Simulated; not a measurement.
Calculated with an electronic-structure code: RuN, relaxation

Input:

```yaml
crystal:
  lattice:
    - [4.26546119, 2.13273059, 2.13273059]
    - [2.13273059, 4.26546119, 2.13273059]
    - [2.13273059, 2.13273059, 4.26546119]
  atoms:
    - { symbol: Ru, position: [0.0, 0.0, 0.0], spin: 1.35 }
    - { symbol: Ru, position: [0.5, 0.5, 0.5], spin: -2.0 }
    - { symbol: "N", position: [0.25, 0.25, 0.25] }
    - { symbol: "N", position: [0.75, 0.75, 0.75] }
kpoints:
  mp_grid: { grid: [7, 7, 7], shift: [0, 0, 0] }
magnetization:
  spin_polarized: true
scf:
  occupations: { method: fermi_dirac }
  lower_state_search: "off"
hamiltonian:
  pseudopotentials: { kind: paw }
  xc: pbe
basis:
  ecutwfc: 420
  fft_grid_basis: typed
relax:
  max_steps: 60
  cell: { p_target: 0.0 }
  f_tol: 0.03
output:
  forces: true
  stress: true
  eigenvalues: true
  bader: true
  populations: true
  elf: true
  write_potential: true
  volumetric_format: npy
  dos:
    e_range: [-12, 8]
    de: 0.05
    projected: { site_lists: { "N": ["N"], Ru: [Ru] } }
  write_density: true
checkpoint:
  read: saved_state
```

Run with:

```bash
dft run input.yaml --threads 2 --pin off --max-ram 4096MiB --backend cpu --events-out ev --progress --plain --runs-dir out
```

Origin of the cell: a known structure type with other elements, at an estimated volume, so it need not be a known compound.

The smearing width isn't typed, so it takes its default of 0.1 eV.

The saved state is a converged single point of the same cell. Its moments changed on the way.

Steps («new basis» is an SCF on plane waves selected anew at the same cell):

| step | ΔF (meV/atom) | max force component (eV/Å) | P (GPa) | volume (Å³) | SCF iterations | step was |
| --- | --- | --- | --- | --- | --- | --- |
| 1 | 0.0 | 0.000 | 9.93 | 38.80 | 15 | accepted |
| 2 | -8.2 | 0.000 | 0.31 | 39.98 | 11 | accepted |
| 3 | -8.3 | 0.000 | -0.02 | 40.02 | 8 | accepted |
| 4 | -8.8 | 0.000 | -0.10 | 40.03 | 8 | accepted |
| 5 | -11.3 | 0.000 | -0.33 | 40.03 | 9 | accepted |
| 6 | -21.7 | 0.000 | -1.16 | 39.99 | 12 | accepted |
| 7 | -59.7 | 0.000 | -1.77 | 39.66 | 11 | accepted |
| 8 | -82.6 | 0.000 | -0.17 | 38.99 | 10 | accepted |
| 9 | -82.8 | 0.000 | 0.11 | 38.88 | 8 | accepted |
| 10 | -82.8 | 0.000 | 0.00 | 38.92 | 7 | accepted |
| 11 | -88.2 | 0.000 | 0.68 | 38.92 | 8 | new basis |
| 12 | -88.4 | 0.000 | -0.10 | 38.98 | 7 | accepted |
| 13 | -88.4 | 0.000 | 0.00 | 38.97 | 7 | accepted |
| 14 | -88.4 | 0.000 | 0.00 | 38.97 | 5 | new basis |

Step 1, with forces in eV/Å:

```xyz
4
Lattice="4.265 2.133 2.133 2.133 4.265 2.133 2.133 2.133 4.265" Properties=species:S:1:pos:R:3:forces:R:3 pbc="T T T" step=1
Ru    0.000    0.000    0.000    0.000    0.000    0.000
Ru    4.265    4.265    4.265    0.000    0.000    0.000
N     2.133    2.133    2.133    0.000    0.000    0.000
N     6.398    6.398    6.398    0.000    0.000    0.000
```

Step 2, with forces in eV/Å:

```xyz
4
Lattice="4.306 2.151 2.151 2.151 4.306 2.151 2.151 2.151 4.306" Properties=species:S:1:pos:R:3:forces:R:3 pbc="T T T" step=2
Ru    0.000    0.000    0.000    0.000    0.000    0.000
Ru    4.304    4.304    4.304    0.000    0.000    0.000
N     2.152    2.152    2.152    0.000    0.000    0.000
N     6.457    6.457    6.457    0.000    0.000    0.000
```

Step 4, with forces in eV/Å:

```xyz
4
Lattice="4.294 2.130 2.130 2.130 4.294 2.130 2.130 2.130 4.294" Properties=species:S:1:pos:R:3:forces:R:3 pbc="T T T" step=4
Ru    0.000    0.000    0.000    0.000    0.000    0.000
Ru    4.277    4.277    4.277    0.000    0.000    0.000
N     2.139    2.139    2.139    0.000    0.000    0.000
N     6.416    6.416    6.416    0.000    0.000    0.000
```

Step 5, with forces in eV/Å:

```xyz
4
Lattice="4.272 2.098 2.098 2.098 4.272 2.098 2.098 2.098 4.272" Properties=species:S:1:pos:R:3:forces:R:3 pbc="T T T" step=5
Ru    0.000    0.000    0.000    0.000    0.000    0.000
Ru    4.234    4.234    4.234    0.000    0.000    0.000
N     2.117    2.117    2.117    0.000    0.000    0.000
N     6.351    6.351    6.351    0.000    0.000    0.000
```

Step 6, with forces in eV/Å:

```xyz
4
Lattice="4.227 2.030 2.030 2.030 4.227 2.030 2.030 2.030 4.227" Properties=species:S:1:pos:R:3:forces:R:3 pbc="T T T" step=6
Ru    0.000    0.000    0.000    0.000    0.000    0.000
Ru    4.143    4.143    4.143    0.000    0.000    0.000
N     2.072    2.072    2.072    0.000    0.000    0.000
N     6.215    6.215    6.215    0.000    0.000    0.000
```

Step 7, with forces in eV/Å:

```xyz
4
Lattice="4.122 1.879 1.879 1.879 4.122 1.879 1.879 1.879 4.122" Properties=species:S:1:pos:R:3:forces:R:3 pbc="T T T" step=7
Ru    0.000    0.000    0.000    0.000    0.000    0.000
Ru    3.940    3.940    3.940    0.000    0.000    0.000
N     1.970    1.970    1.970    0.000    0.000    0.000
N     5.910    5.910    5.910    0.000    0.000    0.000
```

Step 8, with forces in eV/Å:

```xyz
4
Lattice="4.010 1.723 1.723 1.723 4.010 1.723 1.723 1.723 4.010" Properties=species:S:1:pos:R:3:forces:R:3 pbc="T T T" step=8
Ru    0.000    0.000    0.000    0.000    0.000    0.000
Ru    3.728    3.728    3.728    0.000    0.000    0.000
N     1.864    1.864    1.864    0.000    0.000    0.000
N     5.591    5.591    5.591    0.000    0.000    0.000
```

Step 9, with forces in eV/Å:

```xyz
4
Lattice="3.994 1.701 1.701 1.701 3.994 1.701 1.701 1.701 3.994" Properties=species:S:1:pos:R:3:forces:R:3 pbc="T T T" step=9
Ru    0.000    0.000    0.000    0.000    0.000    0.000
Ru    3.697    3.697    3.697    0.000    0.000    0.000
N     1.849    1.849    1.849    0.000    0.000    0.000
N     5.546    5.546    5.546    0.000    0.000    0.000
```

Step 11, with forces in eV/Å:

```xyz
4
Lattice="3.999 1.708 1.708 1.708 3.999 1.708 1.708 1.708 3.999" Properties=species:S:1:pos:R:3:forces:R:3 pbc="T T T" step=11
Ru    0.000    0.000    0.000    0.000    0.000    0.000
Ru    3.707    3.707    3.707    0.000    0.000    0.000
N     1.853    1.853    1.853    0.000    0.000    0.000
N     5.560    5.560    5.560    0.000    0.000    0.000
```

Step 14, with forces in eV/Å:

```xyz
4
Lattice="3.993 1.696 1.696 1.696 3.993 1.696 1.696 1.696 3.993" Properties=species:S:1:pos:R:3:forces:R:3 pbc="T T T" step=14
Ru    0.000    0.000    0.000    0.000    0.000    0.000
Ru    3.693    3.693    3.693    0.000    0.000    0.000
N     1.846    1.846    1.846    0.000    0.000    0.000
N     5.539    5.539    5.539    0.000    0.000    0.000
```

```yaml
Free_energy_lowered_by: 88.4 meV/atom
Volume_change: 0.42 %
Final_pressure: 0.00 GPa
Relaxation_steps_listed: 14
```

Caveats: a starting moment was lost; no moments, though an odd count or open d shells may carry them; the k mesh is coarse if the cell is a metal; the relaxation held the start's symmetry, so the end may be a saddle point.

The run took 76 s on 2 threads of Arm Neoverse V1, on a shared host, peak memory 0.41 GiB, from a saved density.
